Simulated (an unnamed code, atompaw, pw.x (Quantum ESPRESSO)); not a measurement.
From atom to crystal: PAW (atompaw) potential for radium (Ra)

radium (Ra), PAW, made with atompaw 4.2.0.5 (PBE, scalar-relativistic). Core [Xe] 4f14 5d10, reference 6s2 6p6 6d0 7s2 7p0. Waves: 6s (bound): rc 3.00 bohr; 7s (bound): rc 3.00 bohr; 6p (bound): rc 2.25 bohr; 7p (bound, empty): rc 3.00 bohr; 6d (bound, empty): rc 3.00 bohr; 6d channel at 0.55 Ry: rc 3.00 bohr. Local part: ultrasoft scheme with l = 3 at 0 Ry, radius 2.55 bohr. Core correction: smooth core density matched at 1.95 bohr. Augmentation charge: besselshape compensation charge, radius 2.85 bohr; PAW radius 3.00 bohr; waves and projectors: custom polynom vanderbiltortho.

Atomic tests: cutoffs needed: 10 Ry and 18 Ry (the cutoffs (Ry, on a coarse ladder) from which the occupation-weighted sum of valence levels, in a spherical-Bessel basis at the reference potential, stays within 10 and 1 mRy of its value at 400 Ry); ghost test: no extra level below or beside the all-electron valence levels (s, p, d, f tested) (spherical-Bessel basis up to 400 Ry, 20 bohr box); lowest eigenvalue of the overlap operator: 0.53 (s channel).

Crystal test: bcc Ra in pw.x 7.5, no spin, 9³ k-points, Fermi–Dirac smearing 0.01 Ry, cutoffs 40/400 Ry. The reference is all-electron LAPW (unnamed code) with the same functional, mesh and smearing; V0 and B0 come from Birch–Murnaghan fits to the pressures at five volumes. Errors are pseudo minus all-electron; Δ is the rms difference of the E(V) curves that follow from these fits, minima aligned, over ±6 % about the mean V0. Mesh and smearing are coarse, so the numbers serve the comparison and aren't converged zero-temperature values; the lattice is a test structure that the element need not adopt.

All-electron: a0 = 5.221 Å (V0 = 71.15 Å³/atom), B0 = 7.5 GPa.

Task: How far does the potential miss the all-electron equation of state?

Result: mean pressure error (GPa): -0.02; a0 (Å): 5.217; a0 error (%): -0.08; B0 error (%): -0.7; Δ (meV/atom): 0.3. The logarithmic derivative shows an extra or strongly shifted pseudo pole above the reference energy (s near 0.67 Ry).

```json
{"V (Å³/atom)": "64.820", "P all-electron (GPa)": "0.81", "P pseudo (GPa)": "0.78"}
{"V (Å³/atom)": "66.526", "P all-electron (GPa)": "0.56", "P pseudo (GPa)": "0.54"}
{"V (Å³/atom)": "68.232", "P all-electron (GPa)": "0.34", "P pseudo (GPa)": "0.31"}
{"V (Å³/atom)": "69.938", "P all-electron (GPa)": "0.13", "P pseudo (GPa)": "0.11"}
{"V (Å³/atom)": "71.644", "P all-electron (GPa)": "-0.05", "P pseudo (GPa)": "-0.07"}
```

Task: At the middle volume, how do free energy and pressure move when the wave cutoff is lowered (ecutrho held at 400 Ry)?

Result:

```tsv
cutoff (Ry)	shift of F (meV/atom)	shift of P (GPa)
18	+7.0	-0.07
24	+3.0	-0.01
32	+0.3	-0.01
```

The run at the middle volume (35 k-points, 9 iterations) took about 23 s on one core of a shared host (Intel(R) Xeon(R) Platinum 8375C CPU @ 2.90GHz, 128 threads, 992 GiB, load 43).
